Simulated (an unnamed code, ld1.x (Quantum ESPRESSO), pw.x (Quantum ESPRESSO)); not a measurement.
**pw.x on diamond Se: one setting changed**

Potential: ultrasoft, ld1.x (Quantum ESPRESSO) 7.5, LDA (PW92); core [Ar] 3d10, reference 4s2 4p4; waves: 4s (bound): rcut 1.40, rcutus 1.60 bohr; 4s channel at -0.9 Ry: rcut 1.40, rcutus 1.60 bohr; 4p (bound): rcut 1.85, rcutus 2.05 bohr; 4p channel at 2.3 Ry: rcut 1.85, rcutus 2.05 bohr; 4d channel at -0.05 Ry: rcut 1.30, rcutus 1.60 bohr; local part: all-electron potential smoothed inside 1.70 bohr (lloc = -1); core correction: none; augmentation: PSQ, inside the norm-conserving radii.

The reference run (k-mesh 8³, cutoffs 40/380 Ry, Fermi–Dirac 0.01 Ry, mixing_beta 0.4, conv_thr 1e-9, no spin) gives -0.17 GPa at 29.378 Å³/atom, where all-electron LAPW gives -0.04 GPa. This run, with its own iteration cap, changes electron_maxstep to 4, a wrong or extreme entry chosen on purpose.

```
&control
  calculation='scf', prefix='x', pseudo_dir='./', outdir='./tmp', tstress=.true., disk_io='none'
/
&system
  ibrav=0, nat=2, ntyp=1, ecutwfc=40, ecutrho=380, nbnd=14,
  occupations='smearing', smearing='fd', degauss=0.01
/
&electrons
  conv_thr=1e-09, mixing_beta=0.4, electron_maxstep=4
/
ATOMIC_SPECIES
Se 1.0 Se.UPF
CELL_PARAMETERS angstrom
  0.00000000 3.08560793 3.08560793
  3.08560793 0.00000000 3.08560793
  3.08560793 3.08560793 0.00000000
ATOMIC_POSITIONS crystal
Se 0.0000 0.0000 0.0000
Se 0.2500 0.2500 0.2500
K_POINTS automatic
8 8 8 0 0 0
```

```bash
pw.x < Se.scf.in > Se.scf.out
```

Task: How does the run end?

Result: It does not reach self-consistency within its iteration cap.

```
Message from routine setup:
     using ibrav=0 with symmetry is DISCOURAGED, use correct ibrav instead
     lattice parameter (alat)  =       8.2462  a.u.
     unit-cell volume          =     396.5051 (a.u.)^3
     number of electrons       =        12.00
     number of Kohn-Sham states=           14
     kinetic-energy cutoff     =      40.0000  Ry
     charge density cutoff     =     380.0000  Ry
     scf convergence threshold =      1.0E-09
     Exchange-correlation= PW
     number of k points=    29  Fermi-Dirac smearing, width (Ry)=  0.0100
     iteration #  1     ecut=    40.00 Ry     beta= 0.40
     total energy              =     -38.00065314 Ry
     estimated scf accuracy    <       0.00245252 Ry
     iteration #  2     ecut=    40.00 Ry     beta= 0.40
     total energy              =     -38.00050794 Ry
     estimated scf accuracy    <       0.00078863 Ry
     iteration #  3     ecut=    40.00 Ry     beta= 0.40
     total energy              =     -38.00052972 Ry
     estimated scf accuracy    <       0.00000225 Ry
     iteration #  4     ecut=    40.00 Ry     beta= 0.40
     total energy              =     -38.00053052 Ry
     estimated scf accuracy    <       0.00000013 Ry
     convergence NOT achieved after   4 iterations: stopping
     Message from routine punch:
     Nothing written, as per user request (disk_io='none')
```

The run took about 8.5 s on one core of a shared host (Neoverse-V1, 32 threads, 247 GiB, load 24).
